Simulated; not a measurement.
A crystal relaxed with r2SCAN in a plane-wave code has space group R-3m:H (No. 166) and a = 3.776 Å, c = 18.620 Å.

```
atom  site       x       y       z
  Xx    3a  0.0000  0.0000  0.0000
  Ba    3b  0.6667  0.3333  0.8333
   O    6c  0.3333  0.6667  0.9219
```

r2SCAN gives a direct gap of 3.03 eV at F. HSE06 gives a direct gap of 4.00 eV at F. With PBE the gap is 2.65 eV and direct, at F. Meshes: r2SCAN 8×8×8, HSE06 6×6×6, PBE 8×8×8. r2SCAN's ε∞ is 3.7 along all three axes, to this precision.

Q: Which element is Xx?
A. Be
B. Ca
C. Mg
D. Sr

A: D. Xx is Sr: BaSrO₂, ordered on the rocksalt lattice (R-3m) with 4 atoms a cell. Sr has 6 O at 2.62 Å; Ba has 6 O at 2.73 Å; O has 3 Sr at 2.62 Å and 3 Ba at 2.73 Å.

No spin polarisation. The prototype was imposed, so other structures may be more stable.

The runs are scalar-relativistic, without spin-orbit coupling.

Timing: 7 timed runs behind this (inputs of 4 atoms) needed 6 s to 4.6 min of wall time each (median 38 s), on 2 threads of Arm Neoverse V1. The hosts were shared with other jobs. The program was a development build.
